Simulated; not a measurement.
Computed with an electronic-structure code, DFT PBE, scalar-relativistic, plane waves, PAW. Cutoff 420 eV, Γ-centred meshes of about 0.25 Å⁻¹ or finer for metals and 0.3 Å⁻¹ for insulators (2π included), Gaussian smearing. No spin polarisation.

A search over trial structures of Al₃N gave this relaxed cell.

```cif
data_structure
_symmetry_space_group_name_H-M 'P3m1'
_symmetry_Int_Tables_number 156
_cell_length_a 3.0347
_cell_length_b 3.0347
_cell_length_c 14.3302
_cell_angle_alpha 90.000
_cell_angle_beta 90.000
_cell_angle_gamma 120.000
_cell_volume 114.29
loop_
_atom_site_label
_atom_site_type_symbol
_atom_site_symmetry_multiplicity
_atom_site_Wyckoff_symbol
_atom_site_fract_x
_atom_site_fract_y
_atom_site_fract_z
_atom_site_occupancy
Al1 Al 1 b 0.33333 0.66667 0.18397 1
Al2 Al 1 a 0.00000 0.00000 0.00240 1
Al3 Al 1 a 0.00000 0.00000 0.36277 1
Al4 Al 1 b 0.33333 0.66667 0.51442 1
Al5 Al 1 c 0.66667 0.33333 0.67533 1
Al6 Al 1 b 0.33333 0.66667 0.83156 1
N1 N 1 a 0.00000 0.00000 0.22855 1
N2 N 1 b 0.33333 0.66667 0.05102 1
```

Question: Is it a true minimum?

Answer: No. The phonons on a 3×3×1 q mesh of the computed 8-atom cell go imaginary, to 8i cm⁻¹. (Phonon run: 12×12×2 k mesh, Gaussian smearing of 0.10 eV.) With atoms moved at random and symmetry off, it falls by 9 meV/atom into R3m (No. 160). Conventional cell: a = 3.033 Å, c = 43.006 Å. Al on its first site has 4 N at 1.87–1.89 Å; Al on its second site is surrounded by 3 N at 1.89 Å and 12 Al at 3.01–3.13 Å; Al on its third site is surrounded by 1 N at 1.91 Å and 3 Al at 2.80 Å; N on its first site has 4 Al at 1.87–1.91 Å; 4 more sites not described.

```
Al N
1.0
     1.51645    0.87552   14.33540
    -1.51645    0.87552   14.33540
     0.00000   -1.75105   14.33540
Al N
6 2
Direct
  0.27650 0.27650 0.27650
  0.88289 0.88289 0.88289
  0.00283 0.00283 0.00283
  0.38694 0.38694 0.38694
  0.77322 0.77322 0.77322
  0.49257 0.49257 0.49257
  0.95841 0.95841 0.95841
  0.23251 0.23251 0.23251
```

Phonons of metals hang on the k mesh and the smearing.

Wall-clock times, where recorded: PBE cell relaxation (2 runs, 8 atoms), 56 s to 3.2 min each on one thread; PBE phonon run, 8.8 min on 3 threads. They ran on Intel Xeon at 2.7 GHz. Launch command of the longest: `dft run input.yaml --threads 3 --pin off --max-ram 7680MiB --backend cpu --events-out ev --progress --plain --runs-dir out`. This isn't a like-for-like benchmark. The hosts were shared with other jobs. The program was a development build.
